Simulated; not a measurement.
# NiS2: one candidate of a structure search

Where does this trial cell of NiS2 go when cell and atoms are let free?

Method: DFT PBE, scalar-relativistic, plane waves, PAW.

## 1. The system as given

Symmetry: Fm-3m, No. 225, cubic system. Conventional cell: a = 5.875 Å, b = 5.875 Å, c = 5.875 Å, α = 90.00°, β = 90.00°, γ = 90.00°. Ni (site symmetry m-3m) has 8 S at 2.54 Å as nearest neighbours. S (site symmetry -43m) is surrounded by 4 Ni at 2.54 Å.

Structure file:

```xyz
3
Lattice="0.0000 2.9376 2.9376 2.9376 0.0000 2.9376 2.9376 2.9376 0.0000" Properties=species:S:1:pos:R:3 pbc="T T T"
Ni    0.0000    0.0000    0.0000
S     1.4688    1.4688    1.4688
S     4.4063    4.4063    4.4063
```

The cell is invented: ordered vacancies on the cation sites of caesium chloride (Fm-3m, No. 225). Its size is a rough estimate.

## 2. The guess as it stands, on a coarse mesh

input.yaml reads:

```yaml
crystal:
  lattice:
    - [0.0, 2.93755817, 2.93755817]
    - [2.93755817, 0.0, 2.93755817]
    - [2.93755817, 2.93755817, 0.0]
  atoms:
    - { symbol: Ni, position: [0.0, 0.0, 0.0], spin: 2.0 }
    - { symbol: S, position: [0.25, 0.25, 0.25] }
    - { symbol: S, position: [0.75, 0.75, 0.75] }
basis:
  ecutwfc: 420
kpoints:
  mp_grid: { grid: [6, 6, 6] }
hamiltonian:
  xc: pbe
scf:
  occupations: { method: gaussian, width: 0.1 }
  lower_state_search: "off"
output:
  forces: true
  stress: true
  eigenvalues: true
  populations: true
magnetization:
  spin_polarized: true
```

Started as:

```bash
$ dft run input.yaml --threads 1 --pin off --max-ram 2048MiB --backend cpu --events-out ev --progress --plain --runs-dir out
```

The program printed, cut to the lines that bear on the results:

```text
[...]
SCF converged after 14 iterations
Magnetization: 0.7198 μB (15.3599 up, 14.6401 down)
Absolute magnetization: 0.7693 μB (∫|ρ↑−ρ↓|, with the PAW one-centre terms)
Spin contamination: 0.0167 ħ² per cell (⟨S²⟩ above its minimum at these occupations)
Per-site moments (μB) at R_I (Å): [(0.5529692019145903, 1.049400000129742), (0.07005342803389197, 1.049400000129742), (0.07005342803389193, 1.049400000129742)]
Free energy (F): -7643.136851 eV
[...]
E sigma→0 (E₀):  -7643.132492 eV
Entropy (-TS):   -0.008719 eV (-2.906 meV/atom)
Fermi energy:    9.141040 eV
[...]
--- Forces (eV/Å), atoms counted from 1 ---
  atom   1  Ni    -0.00000000     0.00000000    -0.00000000
  atom   2  S     -0.00000000     0.00000000    -0.00000000
  atom   3  S     -0.00000000     0.00000000     0.00000000
[...]
--- Stress (GPa, compression-positive) ---
       -7.968173       0.000000      -0.000000
        0.000000      -7.968173       0.000000
       -0.000000       0.000000      -7.968173
  P = ⅓ Tr σ = -7.9682 GPa (-79.682 kbar)
--- Band table (eV; the first three rows and the last of 32) ---
  k-point 0 ↑: bands = ["-94.6392", "-55.0340", "-55.0340", "-55.0340", "-6.2281", "-1.6473", "4.0462", "4.0462", "4.0462", "6.9844", "6.9844", "8.4694", "8.4694", "8.4694", "8.7106", "8.7106", "8.7106", "13.2046", "13.2046", "13.2046"]
[...]
--- Löwdin populations: 3 sites ---
  site symbol       q [e]    m [muB]
     0     Ni     17.3010     0.5146
     1      S      6.2269     0.1076
     2      S      6.2269     0.1076
  spilling = 0.008173 (of n_electrons = 30.000000)
```

Run time: 3.4 s. Hardware: 1 thread of Arm Neoverse V1, shared host; peak memory 0.3 GiB.

Site by site:

```csv
atom,moment in the atom's sphere (μB),Löwdin electrons
Ni1,0.55,17.30
S2,0.07,6.23
S3,0.07,6.23
```

The Löwdin counts miss 0.24 of the 30 electrons, which the atomic orbitals do not span, so they are no charges.

From the probe: pressure -8.0 GPa, largest force 0.00 eV/Å, gap on this mesh none (metal). A cheap, loose relaxation comes first.

## 3. A loose first relaxation

input.yaml, as its differences from that of step 2:

```diff
@@ -25 +25,6 @@
   spin_polarized: true
+relax:
+  adjacent_minimum: "off"
+  f_tol: 0.04
+  max_steps: 70
+  cell: { stress_tol: 0.4 }
```

Started as:

```bash
$ dft run input.yaml --threads 1 --pin off --max-ram 2048MiB --backend cpu --events-out ev --progress --plain --runs-dir out
```

The program printed:

```text
Warning: RAYON_NUM_THREADS=1 ignored (pool sized by the plan → 1); use --threads N
Engine: dft, aarch64-unknown-linux-gnu
Pseudopotentials: kind: paw
Pseudopotential: Ni, paw, valence charge 18, recommended cutoff 420 eV (normal), Ni.paw
Pseudopotential: S, paw, valence charge 6, recommended cutoff 420 eV (normal), S.paw
Functional definition: PBE
  parameter kappa = 0.804
  parameter beta = 0.06672455060314922
  exchange = pbe_x(kappa = kappa, mu = beta*pi^2/3)
  correlation = pbe_c(beta = beta)
Crystal: 3 atoms, lattice volume = 50.698 Å³
Basis set: ecut = 420 eV, 965 PW (Γ), exchange–correlation on 60×60×60 points (8 copies of the dense FFT grid, shifted against one another)
Bands: 20, of which v1, the nominal top of the filled ones, is band 15 counted from 1 (14 counted from 0)
Symmetry: 48 space group operations
Space group: Fm-3m (ITA 225), of the structure as read, at distance tolerance 3.7e-5 Å
Magnetic group: BNS 225.116 (UNI 1618), of the structure as read, at distance tolerance 3.7e-5 Å
k-points: 16 of 216
Non-local potential: Ni, projectors of the file, l = 0: 3, l = 1: 2, l = 2: 3, l = 3: 1
Non-local potential: S, projectors of the file, l = 0: 2, l = 1: 2, l = 2: 2
PAW form: soft (Blöchl's): semilocal exchange-correlation on the pseudo side does not see the compensation charge
PAW one-centre angular grid: Ni, 590 points (default); XC on 64 Gauss nodes
PAW one-centre angular grid: S, 110 points (default); XC on 64 Gauss nodes
Initial density: superposition of atomic densities (chi_scale 0.1, normalization cell, long waves kept (reshape's long-wave potential 0.00 eV rms))
Starting moments: Σ|m| = 2 μB on 1 of 3 sites
Initial wavefunctions: pseudopotential atomic-orbital guess
Functional: x = pbe(κ = 0.804, μ = 0.2195149727645171), c = pbe(β = 0.06672455060314922)
SCF iter   1: F=—  HF=-7644.622066 eV  |F-HF|=—  |Δ(HF+E_count)|=         —  Δρ=2.00e-1 (↑2.45e-2 ↓2.00e-1)  dr2=1.73e1  dr2_m=5.21e0  M=0.438 μB ∫|m|=0.488 μB  β_m=0.30  ethr=3.10e-3  ⟨swp⟩=4.6  Hψ=2822  notcnv=0
preconditioner: auto → Kerker (q_TF=auto, 2.500 Å⁻¹)  [metal: Δε(μ)=0.006 eV  Ē_g=9.483 eV  σ=0.100 eV  W_gap=0.03  n_scr=14 (ndim 8)  ℏωp=24.5 eV  f_vac=0.012  D(μ)=1.77/eV (n_scr^D=14)]
spin=Collinear: Kerker preconditioning applied to the charge; magnetization (m = ρ↑ − ρ↓) channel mixes plain (no charge-response kernel on spin).
SCF iter   2: F=—  HF=-7643.703254 eV  |F-HF|=—  |Δ(HF+E_count)|=   9.19e-1  Δρ=9.91e-2 (↑9.91e-2 ↓6.68e-2)  dr2=8.02e0  dr2_m=2.54e-1  M=1.670 μB ∫|m|=1.750 μB  β_m=0.30  ethr=3.10e-3  ⟨swp⟩=3.4  Hψ=1655  notcnv=0  defer=22
SCF iter   3: F=—  HF=-7643.057723 eV  |F-HF|=—  |Δ(HF+E_count)|=   6.46e-1  Δρ=9.03e-2 (↑5.21e-2 ↓9.03e-2)  dr2=1.39e0  dr2_m=2.29e0  M=0.937 μB ∫|m|=1.042 μB  β_m=0.30  ethr=3.10e-3  ⟨swp⟩=2.3  Hψ=1493  notcnv=0  defer=24
Mixer restart at iter 3: flushing history
spin-set hold released at iteration 3 (the charge has settled, or the pull on large starting moments outlasts its swing): the magnetisation degrees of freedom join the quasi-Newton model from the next iteration; the mixer history was flushed
SCF iter   4: F=—  HF=-7643.077674 eV  |F-HF|=—  |Δ(HF+E_count)|=   2.00e-2  Δρ=5.34e-2 (↑5.34e-2 ↓2.92e-2)  dr2=2.49e-1  dr2_m=7.18e-1  M=1.071 μB ∫|m|=1.180 μB  β_m=0.42  ethr=3.10e-3  ⟨swp⟩=2.0  Hψ=1017  notcnv=0  defer=22
SCF iter   5: F=—  HF=-7643.255622 eV  |F-HF|=—  |Δ(HF+E_count)|=   1.78e-1  Δρ=7.80e-2 (↑1.35e-2 ↓7.80e-2)  dr2=2.22e0  dr2_m=9.29e-1  M=0.789 μB ∫|m|=0.885 μB  β_m=0.24  ethr=8.29e-4  ⟨swp⟩=2.2  Hψ=1238  notcnv=0  defer=22  recentre
SCF iter   6: F=—  HF=-7643.108217 eV  |F-HF|=—  |Δ(HF+E_count)|=   1.47e-1  Δρ=3.19e-2 (↑3.19e-2 ↓1.48e-2)  dr2=1.17e-1  dr2_m=2.29e-1  M=0.964 μB ∫|m|=1.061 μB  β_m=0.58  ethr=8.29e-4  ⟨swp⟩=2.6  Hψ=1386  notcnv=0  defer=20
SCF iter   7: F=—  HF=-7643.134097 eV  |F-HF|=—  |Δ(HF+E_count)|=   2.59e-2  Δρ=2.36e-3 (↑1.10e-3 ↓2.36e-3)  dr2=3.18e-3  dr2_m=6.31e-4  M=0.740 μB ∫|m|=0.803 μB  β_m=0.77  ethr=3.90e-4  ⟨swp⟩=2.1  Hψ=1122  notcnv=0  defer=19
SCF iter   8: F=—  HF=-7643.136910 eV  |F-HF|=—  |Δ(HF+E_count)|=   2.81e-3  Δρ=2.97e-3 (↑2.97e-3 ↓2.97e-3)  dr2=1.28e-2  dr2_m=5.34e-5  M=0.714 μB ∫|m|=0.765 μB  β_m=0.77  ethr=1.06e-5  ⟨swp⟩=2.3  Hψ=1103  notcnv=0  defer=17
SCF iter   9: F=—  HF=-7643.136456 eV  |F-HF|=—  |Δ(HF+E_count)|=   4.54e-4  Δρ=1.77e-3 (↑4.30e-4 ↓1.77e-3)  dr2=1.19e-3  dr2_m=5.16e-4  M=0.729 μB ∫|m|=0.782 μB  β_m=0.77  ethr=1.06e-5  ⟨swp⟩=1.5  Hψ=739  notcnv=0  defer=17
SCF iter  10: F=—  HF=-7643.136798 eV  |F-HF|=—  |Δ(HF+E_count)|=   3.42e-4  Δρ=4.17e-4 (↑1.71e-4 ↓4.17e-4)  dr2=1.63e-4  dr2_m=7.55e-6  M=0.720 μB ∫|m|=0.769 μB  β_m=0.89  ethr=3.96e-6  ⟨swp⟩=2.0  Hψ=844  notcnv=0  defer=15
SCF iter  11: F=—  HF=-7643.136830 eV  |F-HF|=—  |Δ(HF+E_count)|=   3.22e-5  Δρ=1.75e-4 (↑1.75e-4 ↓7.60e-5)  dr2=5.80e-6  dr2_m=6.87e-6  M=0.718 μB ∫|m|=0.767 μB  β_m=0.94  ethr=5.44e-7  ⟨swp⟩=1.8  Hψ=689  notcnv=0  defer=15
SCF iter  12: F=—  HF=-7643.136850 eV  |F-HF|=—  |Δ(HF+E_count)|=   1.95e-5  Δρ=1.14e-4 (↑1.14e-4 ↓2.68e-5)  dr2=3.97e-6  dr2_m=2.20e-6  M=0.719 μB ∫|m|=0.768 μB  β_m=0.97  ethr=1.93e-8  ⟨swp⟩=2.1  Hψ=912  notcnv=0  defer=15
SCF iter  13: F=—  HF=-7643.136851 eV  |F-HF|=—  |Δ(HF+E_count)|=   1.22e-6  Δρ=2.08e-5 (↑2.08e-5 ↓1.53e-5)  dr2=6.49e-7  dr2_m=4.10e-9  M=0.720 μB ∫|m|=0.769 μB  β_m=0.99  ethr=1.32e-8  ⟨swp⟩=2.1  Hψ=848  notcnv=0  defer=15
SCF iter  14: F=-7643.136851 eV  HF=-7643.136851 eV  |F-HF|=1.64e-9  |Δ(HF+E_count)|=   3.60e-8  Δρ=1.94e-6 (↑1.94e-6 ↓1.56e-6)  dr2=5.37e-9  dr2_m=3.21e-11  M=0.720 μB ∫|m|=0.769 μB  ethr=3.33e-10  ⟨swp⟩=4.8  Hψ=2374  notcnv=0
SCF 1 converged in 14 iterations: F = -7643.136851 eV  dr2 = 5.37e-9
relax step   1: F+E_penalty+E_count = -7643.13685096 eV  Δ(F+E_penalty+E_count) = +0.000e0 eV  max|allowed force component| = 2.467e-17 eV/Å  Δτ_max = 0.0000 Å  P = -7.968 GPa  Ω = 50.698 Å³  (14 SCF iters, dr2 threshold 1.00e-7 eV, accepted)
[... 24 lines left out ...]
relax step   2: F+E_penalty+E_count = -7643.25099483 eV  Δ(F+E_penalty+E_count) = -1.141e-1 eV  max|allowed force component| = 2.159e-17 eV/Å  Δτ_max = 0.0000 Å  P = -1.946 GPa  Ω = 47.178 Å³  energy of the carried Pulay correction = +4.794e-4 eV  (12 SCF iters, dr2 threshold 3.00e-7 eV, accepted)
[... 13 lines left out ...]
relax step   3: F+E_penalty+E_count = -7643.25636102 eV  Δ(F+E_penalty+E_count) = -5.366e-3 eV  max|allowed force component| = 5.860e-17 eV/Å  Δτ_max = 0.0000 Å  P = +0.378 GPa  Ω = 46.144 Å³  energy of the carried Pulay correction = +6.269e-4 eV  (8 SCF iters, dr2 threshold 3.00e-7 eV, accepted)
[... 12 lines left out ...]
relax step   4: F+E_penalty+E_count = -7643.25550762 eV  Δ(F+E_penalty+E_count) = +8.534e-4 eV  max|allowed force component| = 5.860e-17 eV/Å  Δτ_max = 0.0000 Å  P = +0.393 GPa  Ω = 46.144 Å³  stress off target by 3.93e-1 GPa  SCF on the basis re-selected at this cell (its energy is not comparable with the rows above)  (7 SCF iters)
basis re-selected at this cell: Δ(F+E_penalty+E_count) = +8.534e-4 eV, ΔP = +0.016 GPa vs the last step (what re-selecting the basis moved, of the pressure what is left beyond the Pulay correction that the steps carried, after the strain that the cell walked since its last selection, with what the two solves' SCF thresholds leave and, on support functions, any second-order correction that the steps lacked; it is no measure of the basis error at this ecutwfc). The dense FFT grid was sized anew with the basis: this SCF ran on 27×27×27 points, the steps before it on 30×30×30, so part of this shift can come from that change (see relax.cell in the input reference). This SCF's stress stands 3.93e-1 GPa from its target on what of the cell is left free (relax.cell.stress_tol is 4.00e-1 GPa) and its largest allowed force component is 5.86e-17 eV/Å (relax.f_tol is 4.00e-2 eV/Å): within both
SCF converged after 7 iterations
Magnetization: 0.6818 μB (15.3409 up, 14.6591 down)
Absolute magnetization: 0.7234 μB (∫|ρ↑−ρ↓|, with the PAW one-centre terms)
Spin contamination: 0.0101 ħ² per cell (⟨S²⟩ above its minimum at these occupations)
Per-site moments (μB) at R_I (Å): [(0.49182093159132534, 1.0169878726118722), (0.07656529643258753, 1.0169878726118726), (0.07656529643258735, 1.0169878726118722)]
Free energy (F): -7643.255508 eV
Harris-Foulkes:  -7643.255508 eV  (|F-HF|=7.29e-10)
Internal energy: -7643.247726 eV  (E = F + TS)
E sigma→0 (E₀):  -7643.251617 eV
Entropy (-TS):   -0.007781 eV (-2.594 meV/atom)
Fermi energy:    10.753711 eV
--- Per-component energies (eV) ---
  E_band       = -384.024973
  E_kinetic    = 491.443057
  E_local      = -5028.888931  (includes V_loc(G=0)·N_el)
  E_nonlocal   = 699.421135
  E_hartree    = 2138.493846
  E_xc         = -276.875203
  E_vxc        = -281.500327  (∫ρ·V_xc dr)
  E_paw        = -2833.649873  (= ΣΔE_a)
  E_vpaw       = -541.485549  (= ΣTr[D̂ρ^β])
  E_aug_tail   = 0.000522  (compensation charges beyond the density's cutoff)
  E_ewald      = -2833.192279
  E_smearing   = -0.007781  (= −TS)
  E_closure    = 0.000000  (closes the sum)
  Σ components = -7643.255508   (vs F -7643.255508, Δ=0.00e0)
--- Forces (eV/Å), atoms counted from 1 ---
  atom   1  Ni     0.00000000    -0.00000000     0.00000000
  atom   2  S     -0.00000000    -0.00000000     0.00000000
  atom   3  S      0.00000000     0.00000000    -0.00000000
  max |Σ_I F_I| component: 7.40e-17 eV/Å
--- Stress (GPa, compression-positive) ---
        0.393300      -0.000000      -0.000000
       -0.000000       0.393300       0.000000
       -0.000000      -0.000000       0.393300
  P = ⅓ Tr σ = 0.3933 GPa (3.933 kbar)
--- Band table (eV; the first three rows and the last of 32) ---
  k-point 0 ↑: bands = ["-93.2543", "-53.6526", "-53.6526", "-53.6526", "-5.4908", "-0.0070", "5.0086", "5.0086", "5.0086", "8.2448", "8.2448", "9.9917", "9.9917", "9.9917", "10.3181", "10.3181", "10.3181", "14.4304", "14.4304", "14.4304"]
  k-point 1 ↑: bands = ["-93.2544", "-53.6528", "-53.6527", "-53.6527", "-5.2104", "-0.5923", "5.1488", "5.1488", "5.6091", "8.0076", "8.0076", "8.5642", "9.3971", "9.3971", "10.2689", "10.4693", "10.4693", "14.8983", "15.1831", "15.1831"]
  k-point 2 ↑: bands = ["-93.2543", "-53.6530", "-53.6527", "-53.6527", "-4.4107", "-1.8384", "5.5255", "5.5255", "6.5160", "7.2716", "7.4714", "7.4714", "8.6244", "8.6244", "9.5213", "10.5159", "10.5159", "15.9691", "17.0414", "17.0414"]
  k-point 15 ↓: bands = ["-92.6353", "-53.0514", "-53.0512", "-53.0511", "-3.1006", "-2.3329", "3.0452", "4.1547", "5.8977", "7.5811", "8.0644", "8.7634", "8.9533", "9.7058", "10.8197", "11.8660", "12.7716", "14.1878", "17.5126", "19.3273"]
--- Relaxed structure (3 steps of the walk, 3 accepted, 1 SCFs on fresh bases) ---
  F+E_penalty+E_count = -7643.25550762 eV   max|allowed force component| = 5.860e-17 eV/Å   (the final SCF, on the basis selected at the relaxed cell)
  cell:  # Å, volume = 46.1438 Å³
    - [-1.3295736398336929e-34, 2.8468277431032702, 2.8468277431032702]
    - [2.8468277431032702, -1.3375351586350914e-34, 2.8468277431032702]
    - [2.8468277431032702, 2.8468277431032702, 1.982418181548441e-34]
  atoms:
    - { symbol: Ni, position: [-2.1819944406969033e-34, 2.76590844595382e-35, 1.699383255065455e-34] }
    - { symbol: S, position: [0.25, 0.25, 0.25] }
    - { symbol: S, position: [0.7500000000000001, 0.7500000000000001, 0.7500000000000001] }
--- Löwdin populations: 3 sites ---
  site symbol       q [e]    m [muB]
     0     Ni     17.3204     0.4506
     1      S      6.1989     0.1201
     2      S      6.1989     0.1201
  spilling = 0.009395 (of n_electrons = 30.000000)
```

It took 11 s on 1 thread of Arm Neoverse V1, shared host; peak memory 0.32 GiB.

The steps of the relaxation:

```csv
step,E - E(step 1) (eV/cell),largest force component (eV/Å),pressure (GPa),volume (Å³)
1,0.0000,0.0000,-7.97,50.70
2,-0.1141,0.0000,-1.95,47.18
3,-0.1195,0.0000,0.38,46.14
4,-0.1187,0.0000,0.39,46.14
```

Step 1 is the start. Step 4 repeats the geometry before it on a plane-wave basis chosen anew for that cell, so its energy need not be comparable with the rows above.

Lengths and angles in the start's conventional setting:

|  | before | after | change |
| --- | --- | --- | --- |
| a (Å) | 5.875 | 5.694 | -3.1 % |
| b (Å) | 5.875 | 5.694 | -3.1 % |
| c (Å) | 5.875 | 5.694 | -3.1 % |
| volume (Å³/atom) | 16.90 | 15.38 | -9.0 % |
| shortest distance (Å) | 2.544 | 2.465 | -3.1 % |
| space group (0.01 Å) | Fm-3m | Fm-3m | same |

Forces and stress were held to the start's 48 operations: a distortion of lower symmetry was not tested.

Site by site:

```csv
atom,moment in the atom's sphere (μB),Löwdin electrons
Ni1,0.49,17.32
S2,0.08,6.20
S3,0.08,6.20
```

The Löwdin counts miss 0.28 of the 30 electrons, which the atomic orbitals do not span, so they are no charges.

[end of part 1 of 2]
